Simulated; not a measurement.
Computed with DFT PBE, scalar-relativistic, plane waves, PAW. Settings: cutoff 420 eV, Γ-centred meshes spaced at most about 0.3 Å⁻¹, and about 0.25 Å⁻¹ or finer for metals (2π included), Gaussian smearing. Collinear spin in cells that started with moments and kept them past the coarse steps, no spin elsewhere.

All energies are static (0 K, no zero-point motion). All come from trial cells, and lower structures may exist.

Problem. Order these relaxed structures of Cr₃C₂ by energy, lowest first, with the energy over the lowest of them.
1. Space group P4/mmm (No. 123), tetragonal, a = 3.314 Å, c = 4.204 Å. Cr on a site of symmetry mmm is surrounded by 4 C at 2.15 Å, 4 Cr at 2.34 Å and 4 Cr at 2.68 Å; Cr on a site of symmetry 4/mmm is surrounded by 8 C at 2.45 Å and 8 Cr at 2.68 Å; around C lie 1 C at 1.45 Å, 4 Cr at 2.15 Å and 4 Cr at 2.45 Å.
2. Space group P6/mmm (No. 191), hexagonal, a = 3.771 Å, c = 5.202 Å. Cr on a site of symmetry -6m2 has 3 Cr at 2.18 Å and 6 C at 2.28 Å; Cr on a site of symmetry 6/mmm is surrounded by 2 C at 1.91 Å; C is surrounded by 1 C at 1.38 Å, 1 Cr at 1.91 Å and 6 Cr at 2.28 Å.
3. Space group Pm-3m (No. 221), cubic, a = 3.716 Å. Cr is surrounded by 2 C at 1.86 Å, 4 C at 2.63 Å and 8 Cr at 2.63 Å; C on its first site has 6 Cr at 1.86 Å; C on its second site has 12 Cr at 2.63 Å.

Solution. 1 (0 meV/atom), 2 (581 meV/atom), 3 (591 meV/atom). Forms: 1 P4/mmm, moments up to 2.3 μB; 2 P6/mmm, moments up to 2.3 μB; 3 Pm-3m, moments up to 0.5 μB. Counting C atoms around Cr (those within 1.25 times the shortest such distance or 1.15 times the sum of covalent radii; a slash parts the counts of unlike sites): cell 1 has Cr 4/8; cell 2 has Cr 2/6; cell 3 has Cr 2. Cell 1 holds C–C pairs (shortest 1.45 Å); cell 2 holds C–C pairs (shortest 1.38 Å) (bonds between like non-metal atoms; other contacts aren't counted). Even the lowest lies +0.41 eV/atom against the elements.

The k mesh leaves some 4 meV/atom of noise in the energy of each metallic cell. The magnetic state reached may not be the lowest. Cells relaxed within their symmetry can be saddle points. The part of the Crystallography Open Database at hand lists Cr3C2 in space group No. 62, which no cell shown has. Some candidate types were left out of the draw beforehand, so a known form may be missing.

Time and hardware: 3 of the runs behind this (PBE cell relaxation; inputs of 5 atoms) took 89 s to 2.3 min of wall time each, on one thread of Intel Xeon Platinum 8488C (Sapphire Rapids). Launch command: `dft run input.yaml --threads 1 --pin off --max-ram 2560MiB --backend cpu --events-out ev --progress --plain --runs-dir out`. The hosts were shared, so the times are rough. The program was a development build.
